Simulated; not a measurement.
## MgSe: one input, then a changed one

The structure comes from a relaxation in the same program, started in the PbO type, and has space group P4/nmm. Whether it is a known phase or the ground state wasn't checked.

First run: DFT, r2SCAN, all-electron LAPW, scalar-relativistic.

Command: `dft run input.yaml --threads 1 --pin off --max-ram 3072MiB --backend cpu --events-out ev --progress --plain --runs-dir out` The run took 110 s on 1 thread of Arm Neoverse V1, with other jobs on the host, peak memory 0.67 GiB.

```yaml
crystal:
  lattice:
    - [5.1878747532, 0.0, 0.0]
    - [0.0, 5.1878747532, 0.0]
    - [0.0, 0.0, 5.0964562832]
  atoms:
    - { symbol: Mg, position: [0.0, 0.5, -0.000625502] }
    - { symbol: Mg, position: [0.5, 0.0, 1.000625502] }
    - { symbol: Se, position: [0.0, 0.0, 0.0] }
    - { symbol: Se, position: [0.5, 0.5, 0.0] }
kpoints:
  mp_grid: { grid: [8, 8, 6] }
  band_path:
    path:
      - [0.0, 0.0, 0.0]
      - [0.0, 0.5, 0.0]
      - [0.5, 0.5, 0.0]
      - [0.0, 0.0, 0.0]
      - [0.0, 0.0, 0.5]
      - [0.0, 0.5, 0.5]
      - [0.5, 0.5, 0.5]
      - [0.0, 0.0, 0.5]
      - [0.0, 0.5, 0.0]
    npoints: 14
scf:
  occupations: { method: fermi_dirac, width: 0.03 }
hamiltonian:
  xc: r2scan
  pseudopotentials: { kind: all_electron, lapw: { basis_error: 0.001 } }
output:
  forces: true
  stress: true
  eigenvalues: true
  populations: true
  dos: { projected: true, de: 0.2, e_range: [-14, 8] }
```

Result: converged; pressure -0.01 GPa; gap on the k mesh 1.99 eV; 8 SCF iterations.

A second input differs as follows:

```diff
@@ -25,4 +25,6 @@
 scf:
   occupations: { method: fermi_dirac, width: 0.03 }
+  mixing: { algorithm: anderson, beta: 0.001, ndim: 1 }
+  max_iter: 50
 hamiltonian:
   xc: r2scan
@@ -33,4 +35,3 @@
   eigenvalues: true
   populations: true
-  dos: { projected: true, de: 0.2, e_range: [-14, 8] }
```

Q: Does the change harm the result?

A: Not here: the run converged; energy at zero smearing 0.0 meV/atom from the first run; pressure -0.01 GPa; gap on the k mesh 1.99 eV; 38 SCF iterations, so the odd setting did no harm in this case.
